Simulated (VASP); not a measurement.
Input of a VASP 6.6.1 run:

INCAR

```
SYSTEM = InSb2As3
PREC     = Normal         ! precision mode
ENCUT    = 520            ! plane-wave cutoff, eV
EDIFF    = 1E-4           ! SCF threshold, eV
ISMEAR   = 0              ! smearing method
SIGMA    = 0.15           ! smearing width, eV
LREAL    = .False.        ! projectors in reciprocal space
LASPH    = .True.         ! aspherical terms in the spheres
NELM     = 60             ! most SCF steps
ALGO     = Fast           ! electronic algorithm
ISIF     = 3              ! what is computed and relaxed
LWAVE    = .False.        ! write WAVECAR
LCHARG   = .False.        ! write CHGCAR
GGA      = PE             ! functional
IBRION   = 2              ! ionic algorithm
NSW      = 24             ! ionic steps
EDIFFG   = -0.08          ! ionic threshold
KPAR     = 2
```

The input KPOINTS:

```
regular mesh
0
Gamma
  3 3 2
  0 0 0
```

The input POSCAR:

```
InSb2As3
1.0
    4.9235560000      0.0000000000      0.0000000000
   -2.4617780000      4.2639245800      0.0000000000
    0.0000000000      0.0000000000      7.7948781100
In Sb As
1 2 3
Direct
    0.0000000000      0.0000000000      0.5437650100
    0.3333333300      0.6666666700      0.7227060200
    0.3333333300      0.6666666700      0.2637200100
    0.6666666700      0.3333333300      0.4834040100
    0.6666666700      0.3333333300      0.0508360000
    0.0000000000      0.0000000000      0.9355679800
```

Potentials or basis: VASP PAW PBE potentials, release 64 (In_d, Sb, As).

Launch:

```sh
$ cat potpaw_PBE.64/In_d/POTCAR potpaw_PBE.64/Sb/POTCAR potpaw_PBE.64/As/POTCAR > POTCAR
$ mpirun -np 2 vasp_std > vasp.out
```

Problem. Predict the relaxed volume.

Solution. 27.18 Å³/atom.

Problem. What does it give for the relaxed cell?

Solution. a = 4.277 Å, b = 4.277 Å, c = 10.292 Å, α = 90.00°, β = 90.00°, γ = 120.00°.

Step by step:
```tsv
step	energy change (eV)	largest force (eV/Å)	pressure (GPa)	volume (Å³)
1	0.0000	0.9778	-4.14	163.64
2	-0.3723	1.3064	1.15	147.46
3	-0.3756	1.3446	1.97	145.89
4	-0.6172	1.1061	1.82	145.64
5	-1.1546	1.0946	3.49	144.32
6	0.8532	4.0131	18.11	139.37
7	-1.1543	0.9490	4.79	143.95
8	-1.3383	0.8429	2.82	149.27
9	-1.4595	0.8300	0.36	158.35
10	-1.4624	0.8458	-0.01	160.31
11	-1.5179	0.7127	0.01	160.10
12	-1.6717	0.4913	0.05	159.40
13	-1.8428	0.4920	0.68	157.64
14	-1.8778	0.3771	-0.50	161.13
15	-1.8800	0.3523	-0.48	161.78
16	-1.8808	0.3340	-0.91	163.08
17	-1.8933	0.1758	0.18	161.56
18	-1.8945	0.1731	0.03	161.92
19	-1.8976	0.1243	-0.01	162.06
20	-1.8997	0.0990	-0.01	162.25
21	-1.8999	0.1075	0.05	162.30
22	-1.9015	0.0851	0.03	162.69
23	-1.9025	0.0780	-0.02	163.07
```

Caveat: the k mesh is coarse (spacing up to 0.49 Å⁻¹), so the values aren't converged; the relaxation stopped at a loose force limit of 0.08 eV/Å, so its end isn't a converged minimum.

The PBE cell relaxation behind this (6 atoms in its input) needed 77 s (wall time) on 2 MPI ranks of Intel Xeon 6975P-C (Granite Rapids). The host was shared with other jobs, which can slow a run.
